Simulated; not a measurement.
Method: DFT PBE, scalar-relativistic, plane waves, PAW. All cells share a 420 eV cutoff and Γ-centred k meshes spaced about 0.3 Å⁻¹ or finer (0.25 for metals, 2π included). No spin polarisation.

Energies over the elements count from the elements' standard structures at the same level (H₂ as a molecule), with no fitted energy shifts.

These are static total energies at zero pressure. Kohn–Sham gaps at this level usually fall short of measured ones. With hydrogen, zero-point motion can shift formation energies by some tens of meV/atom.

The competitors are the elements and 5 reference phases of this chemical system (from databases or known types: B5H9, BH3, RbB6H6, RbBH4, RbH), relaxed at the same level; some compounds that the part of the Crystallography Open Database at hand lists (B3H4, B3H5, RbB5H5) aren't among them, so the margin is a lower bound.

**Question.** Propose a crystal containing Rb, B and H that lies within 0.1 eV/atom of the hull of database phases or under it, with a gap near 5.8 eV.

**Answer.** RbBH4, space group Cm (No. 8), at -0.385 eV/atom against the elements, with a gap of 5.77 eV on its mesh. Rb is surrounded by 12 H at 3.02 Å and 4 B at 3.19–3.20 Å; around B lie 4 H at 1.23 Å and 4 Rb at 3.19–3.20 Å; around H on a site of symmetry 1 lie 1 B at 1.23 Å, 3 H at 2.01 Å and 3 Rb at 3.02 Å; around H on a site of symmetry m lie 1 B at 1.23 Å, 3 H at 2.01 Å and 3 Rb at 3.02 Å; 1 more site not described.

Space group Cm (No. 8). a = 9.039 Å, b = 5.214 Å, c = 5.217 Å, α = 90.00°, β = 125.06°, γ = 90.00°
```tsv
atom	site	symmetry	x	y	z
Rb	2a	m	0.8190	0.0000	0.1247
B	2a	m	0.5691	0.0000	0.3755
H	4b	1	0.6652	0.1930	0.4714
H	2a	m	0.9727	0.5000	0.4721
H	2a	m	0.9732	0.5000	0.0870
```

The lowest competing phase:

```
phase      space group             source  share of atoms  ΔE_f (eV/atom)
RbBH4  F-43m (No. 216)  Materials Project          1.0000          -0.396
```

The candidate lies 11 meV/atom above it. Its margin to the true hull is at least that. The candidate matches no cell in the subsets of the Crystallography Open Database and the Materials Project at hand. That margin is within the range where metastable phases are often made. Phonons aren't part of this comparison. The part of the Crystallography Open Database at hand lists this formula in another space group (No. 21, 121, 129). Other answers may fit too; this one was computed.
